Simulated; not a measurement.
LiF: changes ranked by their effect on the pressure

```
CELL_PARAMETERS angstrom
0.00000 2.18257 2.18257
2.18257 0.00000 2.18257
2.18257 2.18257 0.00000
ATOMIC_POSITIONS crystal
Li 0.00000 0.00000 0.00000
F 0.25000 0.25000 0.25000
```

Atom numbers follow the list: Li1, F2.

Conventional cell: a = 4.365 Å, b = 4.365 Å, c = 4.365 Å, α = 90.00°, β = 90.00°, γ = 90.00°. Around Li (atom 1) lie 4 F at 1.89 Å. F (atom 2) has 4 Li at 1.89 Å as nearest neighbours.

The cell was built from the zincblende type and relaxed in the same program, and has space group F-43m; it needn't be a known or the stable phase.

Computed with DFT, PBE, all-electron LAPW, scalar-relativistic.

Numerical set-up: a Γ-centred 16×16×16 k mesh, Fermi–Dirac smearing of 0.03 eV, basis error target 0.5 meV/atom, no spin polarisation.

In this reference run the pressure is -0.1 GPa (positive in compression). Each change below is made alone, on the same k mesh, with fractional coordinates held unless an atom is moved; x, y and z are the Cartesian axes.

**Question.** Order the changes by the shift of the pressure, most negative first.
A. functional lda
B. volume scaled by 1.02
C. functional r2scan
D. no relativity
E. functional pbesol
F. volume scaled by 0.98

**Answer.** A (-5.6 GPa), C (-2.7 GPa), E (-1.9 GPa), B (-1.0 GPa), D (0.0 GPa), F (+1.1 GPa).

Time and hardware: 7 timed runs behind this (inputs of 2 atoms) needed 18 to 21 s of wall time each (median 19 s), on one thread (processor not recorded). Launch command of the longest: `dft run input.yaml --threads 1 --pin off --max-ram 2048MiB --backend cpu --events-out ev --progress --plain --runs-dir out`. The program was a development build.
